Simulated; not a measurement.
## WCl2 and its competing phases

The calculation used DFT PBE, scalar-relativistic, plane waves, PAW. All cells share a 420 eV cutoff and Γ-centred k meshes spaced about 0.3 Å⁻¹ or finer (0.25 for metals, 2π included). No spin polarisation.

Energies over the elements count from the elements' standard structures at the same level (Cl₂ as a molecule), with no fitted energy shifts.

All energies are static (0 K, no zero-point motion). Weakly bound directions are ill-defined at this level, which has no dispersion term (P-1, Cmce), and this can change margins and order among such cells. These runs have no spin–orbit coupling, which can matter for W.

The competitors are the elements and 4 reference phases of this chemical system (from databases or known types: WCl2, WCl4, WCl5, WCl6), relaxed at the same level; other known phases may be missing.

The candidate was reached from: a relaxed cell, shaken at random and relaxed again.

```
CELL_PARAMETERS angstrom
5.77295 0.00000 0.00000
1.75498 6.14446 0.00000
0.54814 0.19443 8.12136
ATOMIC_POSITIONS crystal
W 0.28734 0.70794 0.04199
W 0.28173 0.14744 0.04787
W 0.71827 0.85256 0.95213
W 0.71266 0.29206 0.95801
Cl 0.81040 0.55757 0.75190
Cl 0.81917 0.06374 0.72004
Cl 0.18083 0.93626 0.27996
Cl 0.18960 0.44243 0.24810
Cl 0.68591 0.57237 0.16036
Cl 0.66951 0.06704 0.19378
Cl 0.33049 0.93296 0.80622
Cl 0.31409 0.42763 0.83964
```

Question: Where does it stand against these competitors?

Answer: Not the lowest form: another structure of the same formula lies lower. Its formation energy is -0.337 eV/atom. The lowest competing phase at this composition is this:

```csv
phase,space group,source,share of atoms,ΔE_f (eV/atom)
WCl2,Cmce (No. 64),Materials Project,1.0000,-0.778
```

The candidate lies 0.44 eV/atom above this phase. The candidate matches no cell in the subsets of the Crystallography Open Database and the Materials Project at hand. A phase this far over the hull is unlikely to be made.
